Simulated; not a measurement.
## Is this Sr2Tm stable against decomposition?

Computed with DFT PBE, scalar-relativistic, plane waves, PAW, and for the lanthanide a 4f-in-core norm-conserving potential. All cells share a 690 eV cutoff and Γ-centred k meshes spaced at most about 0.3 Å⁻¹ (about 0.25 or finer for metals, 2π included). No spin polarisation.

Energies over the elements count from the elements' standard structures at the same level, with no fitted energy shifts.

Temperature and zero-point effects are left out.

The only competitors are the elements: no database compound of this system was among the rivals.

The candidate was reached from: Cu2Se type (F-43m).

```cif
data_structure
_symmetry_space_group_name_H-M 'F-43m'
_symmetry_Int_Tables_number 216
_cell_length_a 8.6612
_cell_length_b 8.6612
_cell_length_c 8.6612
_cell_angle_alpha 90.000
_cell_angle_beta 90.000
_cell_angle_gamma 90.000
_cell_volume 649.73
loop_
_atom_site_label
_atom_site_type_symbol
_atom_site_symmetry_multiplicity
_atom_site_Wyckoff_symbol
_atom_site_fract_x
_atom_site_fract_y
_atom_site_fract_z
_atom_site_occupancy
Sr1 Sr 4 d 0.25000 0.25000 0.75000 1
Sr2 Sr 4 b 0.50000 0.00000 0.00000 1
Tm1 Tm 4 a 0.00000 0.00000 0.00000 1
```

Task: Where does it stand against these competitors?

Result: Not stable. Its formation energy is 0.817 eV/atom. The lowest competing mixture at this composition is this:

| phase | space group | source | share of atoms | ΔE_f (eV/atom) |
| --- | --- | --- | --- | --- |
| Sr | - | element | 0.6667 | 0.000 |
| Tm | - | element | 0.3333 | 0.000 |

The mixture lies at 0.000 eV/atom, and the candidate lies 0.82 eV/atom above it. The candidate matches no cell in the subsets of the Crystallography Open Database and the Materials Project at hand. A phase this far over the hull is unlikely to be made.

The lanthanide is trivalent by construction, without f bands, f moments or other valences. The reference runs of the other elements, and any phases without the lanthanide, used 420 eV, which shifts energies against them by under 10 meV/atom. The lanthanide's reference is the lowest of its hcp, dhcp and fcc cells.
